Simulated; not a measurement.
A trial structure of Sb was built thus: 4-, 6-connected net of one element (Fmmm, No. 69). Lengths were set from tabulated atomic sizes, so they are only a guess.

```yaml
crystal:
  lattice:
    - [0.00000, 2.82111, 4.81658]
    - [2.75170, 0.00000, 4.81658]
    - [2.75170, 2.82111, 0.00000]
  atoms:
    - { symbol: Sb, position: [0.50000, 0.50000, 0.50000] }
    - { symbol: Sb, position: [0.00000, 0.50000, 0.00000] }
    - { symbol: Sb, position: [0.50000, 0.00000, 0.50000] }
```

All numbers below come from an electronic-structure code, DFT PBE, scalar-relativistic, plane waves, PAW. Cutoff 420 eV, Gaussian smearing, Γ-centred meshes. Cell and atoms relax first on a coarse mesh and then on a finer one. In between, the cell is made exact in the group found at 0.06 Å. In metals the finer mesh still leaves noise of several meV/atom or more. The steps can't lower the symmetry of their start. No spin polarisation.

A guess keeps its type if space group and coordination stay and the shape of the cell changes little (axis ratios within about 15 %, angles within 6°); the volume may change.

Question: Will the relaxed cell still be of the starting type?

Answer: It keeps its type. The symmetry stays Fmmm (No. 69). The volume per atom grows by 34.9 %, from 24.9 to 33.6 Å³. The shortest distance goes from 2.75 Å (Sb–Sb) to 3.07 Å (Sb–Sb). Counting neighbours within 15 % of an atom's shortest distance, the start has Sb 4/6 and the end Sb 4/6.

Energies count from the standard state of Sb at the same level.

Question: At what energy does it end?

Answer: +0.37 eV/atom. So it is a metastable form at best.

The last run used a 12×12×12 mesh for its 3-atom cell and Gaussian smearing of 0.10 eV. These runs have no spin–orbit coupling, which can matter for Sb. A structure relaxed within its symmetry needn't be a true minimum. Another cell of Sb relaxed alike, in Pmmm, lies 243 meV/atom lower, so this cell isn't the stable form at this level.

In counts of neighbours, a slash parts the counts of unlike sites.

Wall time of the runs, where recorded: PBE single point (3 atoms), 10 s; PBE cell relaxation (3 runs, 3 to 5 atoms), 96 s to 6.2 min each. They ran on one thread of Intel Xeon 6975P-C (Granite Rapids) or Intel Xeon at 2.5 GHz (Skylake/Cascade Lake). Launch command: `dft run input.yaml --threads 1 --pin off --max-ram 2560MiB --backend cpu --events-out ev --progress --plain --runs-dir out`. Each time covers all that its run computed. The hosts were shared, and the program was a development build.
